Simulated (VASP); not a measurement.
A run of VASP 6.6.1:

INCAR

```
PREC = Accurate ; ENCUT = 520
EDIFF = 1E-6 ; ISMEAR = 1
SIGMA = 0.15 ; LREAL = F
LASPH = T ; NELM = 60
ALGO = Fast ; ISIF = 2
LWAVE = F ; LCHARG = F
GGA = PS ; NBANDS = 23
```

The input KPOINTS:

```
regular mesh
0
Gamma
  3 3 4
```

File POSCAR:

```
MgS2
1.0
    5.4043490000      0.0000000000      0.0000000000
    0.0000000000      5.4043490000      0.0000000000
    0.0000000000      0.0000000000      3.5678290000
Mg S
2 4
Direct
    0.0047150915      0.0120728695     -0.0018837786
    0.4981360382      0.4814272727      0.5151718314
    0.2881266550      0.2974250923      0.0047796573
    0.2125589965      0.7819141584      0.4817316077
    0.7069326944      0.7269243715     -0.0081590233
    0.7902200617      0.1986638909      0.5115738450
```

Potentials or basis: VASP PAW PBE potentials, release 64 (Mg, S).

Command:

```console
$ cat potpaw_PBE.64/Mg/POTCAR potpaw_PBE.64/S/POTCAR > POTCAR
$ mpirun -np 1 vasp_std > vasp.out
```

Hardware: 1 thread of Intel(R) Xeon(R) 6975P-C (Granite Rapids), on a shared host.

Estimate the wall time of this run.

Wall time 19 s on 1 thread of Intel(R) Xeon(R) 6975P-C (Granite Rapids), with other jobs on the host, peak memory 0.2 GiB. Counts: scf iterations 15, k points 19.
